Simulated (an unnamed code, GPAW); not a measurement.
# GaN with PBE in single-zeta orbitals from a Python script

These are simulated results from GPAW 26.7.0, not measurements. The cell was built from a prototype and was relaxed with r2SCAN in plane waves (unnamed code). It may be hypothetical. It is a single sheet, repeated along a and b, with vacuum along c. All runs are without spin polarisation.

In-plane lattice: a = 3.181 Å, b = 3.181 Å, γ = 120.0°; thickness between the outer nuclei 0.00 Å. Ga has 3 N at 1.84 Å; N has 3 Ga at 1.84 Å.

The basis is minimal: single zeta, one radial function for each shell that the log's basis lists. It describes the filled bands fairly and the empty ones poorly.

run.py reads:

```python
import json
from ase import Atoms
from gpaw import GPAW, PW, FermiDirac

atoms = Atoms(['Ga', 'N'],
              cell=[[3.18064373, 0.0, 0.0], [-1.59032187, 2.75451827, 0.0], [0.0, 0.0, 24.6]],
              scaled_positions=[[0.333333333, 0.666666667, 0.333333333], [0.666666667, 0.333333333, 0.333333333]],
              pbc=True)
calc = GPAW(mode='lcao', basis='sz(dzp)', h=0.2, xc='PBE', kpts={'size': (6, 6, 1), 'gamma': True},
            occupations=FermiDirac(0.02), maxiter=100, legacy_gpaw=True, txt='gpaw.txt')
atoms.calc = calc
res = {'energy': atoms.get_potential_energy(force_consistent=True)}
res['electrons'] = calc.get_number_of_electrons()
res['k'] = calc.get_ibz_k_points().tolist()
res['levels'] = [calc.get_eigenvalues(kpt=i).tolist() for i in range(len(res['k']))]
points = [[0.0, 0.0, 0.0], [0.5, 0.0, 0.0], [0.333333, 0.333333, 0.0]]
bands = calc.fixed_density(kpts=points, symmetry='off', txt='bands.txt')
res['points'] = [bands.get_eigenvalues(kpt=i).tolist() for i in range(len(points))]
json.dump(res, open('results.json', 'w'))
print('free energy (eV):', round(res['energy'], 5))
```

Command: `python run.py`.

The log gpaw.txt, trimmed of paths, versions and times, then the last line on the terminal. An iter line gives the energy in eV and the logarithms of the changes of orbitals (plane waves alone) and density (c: converged):

```
___ ___ ___ _ _ _
 |   |   |_  | | | |

 | | | | | . | | | |

 |__ |  _|___|_____|  26.7.0
 |___|_|

Input parameters:
  basis: sz(dzp)
  h: 0.2
  kpts: {gamma: True,
         size: (6, 6, 1)}
  maxiter: 100
  mode: lcao
  occupations: {fixmagmom: False,
                name: fermi-dirac,
                width: 0.02}
  xc: PBE

System changes: positions, numbers, cell, pbc, initial_charges, initial_magmoms

Initialize ...

species:
  Ga:
    name:    Gallium
    Z:       31.0
    valence: 3
    core:    28
    charge:  0.0  # [|e|]
    compensation charges:
      type: gauss
      rc: 0.37  # [Å]
      lmax: 2
    cutoffs:
      filter: 2.06  # [Å]
      core: 4.17  # [Å]
    projectors
    | kind |    occ | energy [eV] | rcut [Å] |

    |------|--------|-------------|----------|

    |   4s |  2.000 |      -8.945 |    1.164 |

    |   4p |  1.000 |      -2.580 |    1.164 |

    |    s |        |      18.266 |    1.164 |

    |    p |        |      24.631 |    1.164 |

    |    d |        |       0.000 |    1.164 |

    LCAO basis set for Ga:
      Name: sz(dzp)
      Number of radial functions: 2
      Number of spherical harmonics: 4
        l=0, rc=7.2656 Bohr: 4s-sz confined orbital
        l=1, rc=10.3438 Bohr: 4p-sz confined orbital
      Number of RI-basis functions 0

  N:
    name:    Nitrogen
    Z:       7.0
    valence: 5
    core:    2
    charge:  0.0  # [|e|]
    compensation charges:
      type: gauss
      rc: 0.18  # [Å]
      lmax: 2
    cutoffs:
      filter: 1.11  # [Å]
      core: 0.96  # [Å]
    projectors
    | kind |    occ | energy [eV] | rcut [Å] |

    |------|--------|-------------|----------|

    |   2s |  2.000 |     -18.583 |    0.603 |

    |   2p |  3.000 |      -7.089 |    0.529 |

    |    s |        |       8.629 |    0.603 |

    |    p |        |      20.123 |    0.529 |

    |    d |        |       0.000 |    0.577 |

    LCAO basis set for N:
      Name: sz(dzp)
      Number of radial functions: 2
      Number of spherical harmonics: 4
        l=0, rc=4.8594 Bohr: 2s-sz confined orbital
        l=1, rc=6.0625 Bohr: 2p-sz confined orbital
      Number of RI-basis functions 0

Reference energy: -54366.393033  # eV

Spin-paired calculation

Convergence criteria:
 Maximum [total energy] change in last 3 cyles: 0.0005 eV / valence electron
 Maximum integral of absolute [dens]ity change: 0.0001 electrons / valence electron
 Maximum integral of absolute [eigenst]ate change: 4e-08 eV^2 / valence electron
 Maximum number of scf [iter]ations: 100
 (Square brackets indicate name in SCF output, whereas a 'c' in
 the SCF output indicates the quantity has converged.)

Symmetries present (total): 2

  ( 1  0  0)  ( 0 -1  0)
  ( 0  1  0)  (-1  0  0)
  ( 0  0  1)  ( 0  0  1)

36 k-points: 6 x 6 x 1 Monkhorst-Pack grid + [1/12,1/12,0.000000]
13 k-points in the irreducible part of the Brillouin zone
       k-points in crystal coordinates                weights
   0:     0.00000000    0.00000000    0.00000000          1/36
   1:     0.16666667   -0.16666667    0.00000000          2/36
   2:     0.16666667    0.00000000    0.00000000          4/36
   3:     0.16666667    0.16666667    0.00000000          2/36
   4:     0.33333333   -0.33333333    0.00000000          2/36
   5:     0.33333333   -0.16666667    0.00000000          4/36
   6:     0.33333333    0.00000000    0.00000000          4/36
   7:     0.33333333    0.16666667    0.00000000          4/36
   8:     0.33333333    0.33333333    0.00000000          2/36
   9:     0.50000000    0.00000000    0.00000000          2/36
          ...
  12:     0.50000000    0.50000000    0.00000000          1/36

Wave functions: LCAO
  Diagonalizer: Serial LAPACK
  Atomic Correction: dense with blas
  Data-type: complex

Occupation numbers: Fermi-Dirac:
  width: 0.0200  # eV

Eigensolver
   LCAO using direct dense diagonalizer

Densities:
  Coarse grid: 12*12*124 grid
  Fine grid: 24*24*248 grid
  Total Charge: 0.000000

Density mixing:
  Method: separate
  Backend: msr1
  Linear mixing parameter: 0.05
  old densities: 10
  Width of damping distribution: 1.1
  Damping of long wavelength oscillations: 20

Hamiltonian:
  XC and Coulomb potentials evaluated on a 24*24*248 grid
  Using the PBE Exchange-Correlation functional
  Interpolation: tri-quintic (5. degree polynomial)
  Poisson solver: FastPoissonSolver using
    Stencil: 8*3+1=25 point O(h^6) finite-difference Laplacian
    FFT axes: [np.int64(0), np.int64(1), np.int64(2)]
    FST axes: []

XC parameters: PBE with 2 nearest neighbor stencil

Total number of cores used: 1

Number of atoms: 2
Number of atomic orbitals: 8
Number of bands in calculation: 8
Number of valence electrons: 8
Bands to converge: occupied
Positions:
   0 Ga    -0.000000    1.836346    8.200000    ( 0.0000,  0.0000,  0.0000)
   1 N      1.590322    0.918173    8.200000    ( 0.0000,  0.0000,  0.0000)

Unit cell:
           periodic     x           y           z      points  spacing
  1. axis:    yes    3.180644    0.000000    0.000000    12     0.2295
  2. axis:    yes   -1.590322    2.754518    0.000000    12     0.2295
  3. axis:    yes    0.000000    0.000000   24.600000   124     0.1984

  Lengths:   3.180644   3.180644  24.600000
  Angles:   90.000000  90.000000 120.000000

Effective grid spacing dv^(1/3) = 0.2294

iter:   1   -10.934998        c
iter:   2   -10.491295        c -0.57
iter:   3    -9.233264        c -0.62
iter:   4    -9.219565        c -1.31
iter:   5    -9.216517        c -1.47
iter:   6    -9.216328c       c -2.57
iter:   7    -9.216327c       c -3.33
iter:   8    -9.216324c       c -3.65
iter:   9    -9.216324c       c -4.68c

Converged after 9 iterations.

Energy contributions relative to reference atoms: (reference = -54366.393033)

Kinetic:        +49.206305
Potential:      -43.244243
External:        +0.000000
XC:             -16.030652
Entropy (-ST):   -0.000000
Local:           +0.852266
SIC:             +0.000000
--------------------------
Free energy:     -9.216324
Extrapolated:    -9.216324

Showing only first 2 kpts
 Kpt  Band  Eigenvalues  Occupancy
  0     2     -4.82584    2.00000
  0     3     -4.81936    2.00000
  0     4     -1.22484    0.00000
  0     5      2.16233    0.00000

  1     2     -6.52975    2.00000
  1     3     -5.35835    2.00000
  1     4      0.12974    0.00000
  1     5      2.01102    0.00000

Fermi level: -3.20598

Gap: 2.871 eV
Transition (v -> c):
  (s=0, k=8, n=3, [0.33, 0.33, 0.00]) -> (s=0, k=0, n=4, [0.00, 0.00, 0.00])
Direct/indirect transitions are different
Direct gap: 3.595 eV
Transition at: (s=0, k=0, n=3, [0.00, 0.00, 0.00])

free energy (eV): -9.21632
```

The gap in the log is over the mesh alone; results.json adds the listed points. PBE in single-zeta orbitals gives a gap of 2.87 eV. On the same cell, plane-wave PBE (unnamed code, 12×12×1 k points and the special points) gives a gap of 2.32 eV and r2SCAN a gap of 2.75 eV; on shared hosts these took about 15 and 34 core-seconds on the 2-atom cell. Semilocal gaps usually lie below measured ones.
